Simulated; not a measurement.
Na started at a second open point in wurtzite ZnO, 97 atoms, charge +1

All numbers come from an electronic-structure code (PAW, plane waves, no spin–orbit coupling) at the single k point (¼, ¼, ¼) without its symmetry partners. The atoms were relaxed with PBEsol in a fixed cell; other functionals are single points on those atoms unless said otherwise. The valence top and gap of the host come from its small cell on a dense mesh, with the band extrema sought between the mesh points, lined up by the mean potential, PBEsol gap 0.70 eV, HSE06 gap 2.53 eV, r²SCAN gap 1.24 eV. The charge correction uses an assumed dielectric constant of 8.3.

Relaxed structure:

```
Zn O Na
1.0
     9.68977    0.00000    0.00000
     0.00000   11.18878    0.00000
     0.00000    0.00000   10.42904
Zn O Na
48 48 1
Direct
  0.16593 0.08101 0.24717
  0.16592 0.08310 0.74862
  0.00296 0.33133 0.24133
  0.99843 0.33346 0.75020
  0.49856 0.08452 0.24844
  0.49863 0.08325 0.74905
  0.32865 0.33111 0.24150
  0.33289 0.33339 0.75014
  0.16626 0.58376 0.25006
  0.16607 0.58419 0.75023
  0.99900 0.83370 0.24917
  0.99989 0.83469 0.74965
  0.83349 0.08458 0.24840
  0.83311 0.08333 0.74904
  0.66610 0.33368 0.25206
  0.66544 0.32681 0.75683
  0.49999 0.58368 0.25246
  0.49275 0.58754 0.75798
  0.33339 0.83374 0.24915
  0.33217 0.83459 0.74951
  0.83255 0.58364 0.25271
  0.83912 0.58775 0.75745
  0.66621 0.83894 0.24235
  0.66594 0.83446 0.75033
  0.00330 0.16159 0.49982
  0.99951 0.16592 0.99681
  0.32811 0.16146 0.49983
  0.33203 0.16588 0.99689
  0.16549 0.41890 0.50182
  0.16580 0.41796 0.99583
  0.99746 0.66589 0.49990
  0.00030 0.66779 0.00260
  0.66586 0.16931 0.49914
  0.66582 0.16588 0.00155
  0.47765 0.40523 0.48702
  0.49847 0.41656 0.00328
  0.33488 0.66583 0.49985
  0.33163 0.66789 0.00270
  0.16592 0.91158 0.49881
  0.16594 0.91629 0.99885
  0.85383 0.40543 0.48810
  0.83290 0.41674 0.00284
  0.66624 0.69100 0.48745
  0.66606 0.66820 0.00361
  0.49517 0.92292 0.49977
  0.49843 0.91763 0.99748
  0.83654 0.92282 0.49993
  0.83349 0.91768 0.99756
  0.00046 0.16511 0.18585
  0.99949 0.16739 0.68818
  0.33150 0.16493 0.18590
  0.33227 0.16726 0.68821
  0.16596 0.41914 0.18494
  0.16564 0.41709 0.68977
  0.99859 0.66622 0.19154
  0.00049 0.66782 0.68899
  0.66603 0.16807 0.19049
  0.66585 0.16572 0.68824
  0.49869 0.41655 0.19308
  0.49846 0.41701 0.68670
  0.33394 0.66625 0.19158
  0.33171 0.66771 0.68897
  0.16620 0.91456 0.18789
  0.16604 0.91686 0.68775
  0.83316 0.41681 0.19264
  0.83271 0.41713 0.68669
  0.66637 0.66860 0.19354
  0.66590 0.66830 0.68695
  0.49761 0.91864 0.18668
  0.49922 0.91694 0.68829
  0.83487 0.91873 0.18673
  0.83279 0.91696 0.68844
  0.16564 0.07712 0.43641
  0.16575 0.08254 0.93723
  0.01150 0.32589 0.43143
  0.99819 0.33385 0.93907
  0.49882 0.08804 0.43772
  0.49988 0.08425 0.93780
  0.31940 0.32572 0.43166
  0.33325 0.33376 0.93907
  0.16606 0.58385 0.43991
  0.16601 0.58509 0.93904
  0.99684 0.83194 0.43872
  0.99922 0.83296 0.93851
  0.83274 0.08794 0.43774
  0.83171 0.08429 0.93776
  0.66575 0.33935 0.44378
  0.66568 0.33398 0.94271
  0.50475 0.58117 0.44416
  0.49961 0.58364 0.94380
  0.33491 0.83190 0.43868
  0.33266 0.83294 0.93841
  0.82723 0.58136 0.44440
  0.83240 0.58381 0.94333
  0.66586 0.84983 0.43245
  0.66599 0.83339 0.93955
  0.66530 0.50150 0.58628
```

Chemical potentials μ are those of reference phases of the elements at zero temperature by the same functional (the usual solids, diamond for C, grey Sn, and the molecules H2, N2, O2, F2, Cl2, Br2 and S8).

| functional | E(defect) − E(host) − Σ nμ + q·E_VBM (eV) | monopole (eV) | alignment (eV) | formation energy at E_F = VBM (eV) | moment (μB) | wall time, shared host |
| --- | --- | --- | --- | --- | --- | --- |
| PBEsol | -0.50 | 0.24 | 0.07 | -0.19 | 0 (no spin) | 16 s on NVIDIA H100 (relaxation) |

**Question.** Estimate the formation energy and moment that HSE06 gives on these atoms.

**Answer.** -1.05 eV at E_F = VBM (-1.36 eV before the monopole term 0.24 eV and the alignment 0.07 eV), moment 0 (no spin). r²SCAN gives -0.45 eV.

HSE06 one-electron levels near the gap (the ten most localised at most), from the host's valence top, not corrected for the charge's images:

```csv
level (eV),spin,filling,atoms sharing it,element of the atom with most weight
-0.13,both,2.00,68.3,spread
-0.06,both,2.00,69.2,spread
```

r²SCAN one-electron levels near the gap (the ten most localised at most), from the host's valence top, not corrected for the charge's images:

```tsv
level (eV)	spin	filling	atoms sharing it	element of the atom with most weight
-0.28	both	2.00	77.9	spread
-0.13	both	2.00	74.5	spread
-0.04	both	2.00	75.3	spread
```

All elements are taken at their own reference at once; growth conditions shift these energies, within the limits that competing phases set.

One k point and a cell of this size can leave errors of several tenths of an eV in such numbers.
